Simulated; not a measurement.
# Stability of a relaxed cell of Li₃AgN

Atoms and cell were relaxed at zero pressure (-0.1 % in volume from the start). The relaxed cell:

```
Ag N Li
1.0
     3.99405    0.00000    0.00000
     0.00000    3.99405    0.00000
     0.00000    0.00000    3.99405
Ag N Li
1 1 3
Cartesian
  0.0000 0.0000 0.0000
  1.9970 1.9970 1.9970
  0.0000 1.9970 1.9970
  1.9970 0.0000 1.9970
  1.9970 1.9970 0.0000
```

Space group Pm-3m (No. 221); conventional cell a = 3.994 Å, b = 3.994 Å, c = 3.994 Å, α = 90.00°, β = 90.00°, γ = 90.00°.

All energies were calculated with an electronic-structure code (PBE; 420 eV; 7×7×7 Γ-centred mesh; gaussian occupations of width 0.020 eV). Spin: none; no U, no spin-orbit coupling.

Q: Where does it lie against the elements?

A: -0.129 eV an atom at 0 K against the elements' lowest computed crystals and the free molecules of gases, with no empirical correction.

Q: Is it stable against splitting into other phases?

A: Among the phases that we computed and relaxed alike, the lowest mixture with other formulas is 2 % N2 + 27 % LiAg3 + 71 % Li$_{3}$N (shares of atoms). The cell lies 178 meV an atom above it, so it would gain by splitting into them.

The start was: a known structure type with other elements put in, at an estimated volume. An invented cell need not be a known compound.

Caveats: an odd electron count without spin, so a state with a moment may lie lower; differences under 20 meV an atom lie within the error of meshes and cutoff; no moments were allowed, so a magnetic state may lie lower; the relaxation keeps the start's symmetry, so a distorted cell may lie lower; a metal without spin among anions, where moments or a distortion may lower the energy.

The run behind this (5 atoms in its input) took 16 s of wall time on 2 threads (processor not recorded). The command was `dft run input.yaml --threads 2 --pin off --max-ram 3584MiB --backend cpu --events-out ev --progress --plain --runs-dir out`. The program was a development build.
